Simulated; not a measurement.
# Relaxing iron (diamond)

Theory: DFT, PBE, plane waves (420 eV) with PAW, scalar-relativistic.

k-point mesh 11×11×11, Fermi-Dirac smearing 0.05 eV, starting moments 2.50, -2.50 μB. Cell and atoms relax.

Starting structure:

```yaml
crystal:
  lattice:
    - [0.0, 2.514509054, 2.514509054]
    - [2.514509054, 0.0, 2.514509054]
    - [2.514509054, 2.514509054, 0.0]
  atoms:
    - { symbol: Fe, position: [0.125, 0.125, 0.125], spin: 2.5 }
    - { symbol: Fe, position: [0.875, 0.875, 0.875], spin: -2.5 }
hamiltonian:
  xc: pbe
  pseudopotentials:
    kind: paw
    paw:
      Fe: "pseudopotentials/Fe.paw"
basis:
  ecutwfc: 420
  fft_grid_basis: typed
kpoints:
  mp_grid: { grid: [11, 11, 11], shift: [0, 0, 0] }
magnetization:
  spin_polarized: true
scf:
  occupations: { method: fermi_dirac, width: 0.05 }
relax:
  max_steps: 60
  f_tol: 0.01
  cell: {}
output:
  write_density: true
  write_potential: true
  elf: true
  volumetric_format: npy
```

Q: The pressure at the start is -11.8 GPa. By how much does the volume change?

A: From 15.90 to 14.47 Å³ per atom, -9.0 %. The final cell has a = 4.873 Å.

Q: How much energy does the relaxation gain?

A: 57.6 meV per atom.

Q: Which magnetic state does it end in?

A: non-magnetic.

Run time: the PBE relaxation behind this (2 atoms in its input) took 84 s of wall time on one thread of Intel Xeon Platinum 8259CL (Skylake/Cascade Lake). The command was `dft run input.yaml --threads 1 --pin off --max-ram 3584MiB --backend cpu --events-out ev --progress --plain --runs-dir out`. The host was shared, and the program was a development build.
